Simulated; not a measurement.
The guess for Ca₃GeO was made by a generator: random cell by space group and Wyckoff sites (I4mm, No. 107). Lengths were set from tabulated atomic sizes, so they are only a guess.

```
Ca Ge O
1.0
    -3.25966    3.25966    5.32267
     3.25966   -3.25966    5.32267
     3.25966    3.25966   -5.32267
Ca Ge O
6 2 2
Direct
  0.57214 0.57214 0.45833
  0.11381 0.11381 0.54167
  0.57214 0.11381 0.00000
  0.11381 0.57214 0.00000
  0.28626 0.78626 0.50000
  0.78626 0.28626 0.50000
  0.25517 0.25517 0.00000
  0.48391 0.48391 0.00000
  0.11406 0.61406 0.50000
  0.61406 0.11406 0.50000
```

These are results of an electronic-structure code, DFT PBE, scalar-relativistic, plane waves, PAW, not measurements. Cutoff 420 eV, Gaussian smearing, Γ-centred meshes. Cell and atoms relax first on a coarse mesh, the cell is then made exact in the group found at 0.06 to 0.08 Å, and last on a converged mesh; the steps can't lower the symmetry of their start. No spin polarisation.

A guess keeps its type if space group and coordination stay and the shape of the cell changes little (axis ratios within about 15 %, angles within 6°); the volume may change.

Task: Will the relaxed cell still be of the starting type?

Result: It doesn't keep its type. The symmetry goes from I4mm (No. 107) to Pm-3m (No. 221), and the primitive cell from 10 to 5 atoms. The end has the antiperovskite type. The volume per atom shrinks by 6.1 %, from 22.6 to 21.2 Å³. The shortest distance goes from 1.83 Å (Ca–O) to 2.37 Å (Ca–O). Counting neighbours within 15 % of an atom's shortest distance, the start has Ca 1/4, Ge 5, O 1 and the end Ca 2, Ge 12, O 6. In detail, at the end around Ca lie 2 O at 2.37 Å, 4 Ge at 3.35 Å and 8 Ca at 3.35 Å; Ge has 12 Ca at 3.35 Å; O is surrounded by 6 Ca at 2.37 Å.

Space group Pm-3m (No. 221). a = 4.736 Å, b = 4.736 Å, c = 4.736 Å, α = 90.00°, β = 90.00°, γ = 90.00°
```json
{"atom": "Ca", "site": "3c", "symmetry": "4/mm.m", "x": "0.0000", "y": "0.5000", "z": "0.5000"}
{"atom": "Ge", "site": "1a", "symmetry": "m-3m", "x": "0.0000", "y": "0.0000", "z": "0.0000"}
{"atom": "O", "site": "1b", "symmetry": "m-3m", "x": "0.5000", "y": "0.5000", "z": "0.5000"}
```

The last run used an 8×8×8 mesh for its 5-atom cell and Gaussian smearing of 0.10 eV. Symmetry constrained the relaxation, so the result can be a saddle point.

In counts of neighbours, a slash parts the counts of unlike sites.

Timing: 3 of the runs behind this (inputs of 5 to 10 atoms; 1 unconverged or failed) lasted 14 s to 2.9 min of wall time each, on one thread of Arm Neoverse V1. Launch command: `dft run input.yaml --threads 1 --pin off --max-ram 2560MiB --backend cpu --events-out ev --progress --plain --runs-dir out`. The hosts were shared, so the times are rough. The program was a development build.
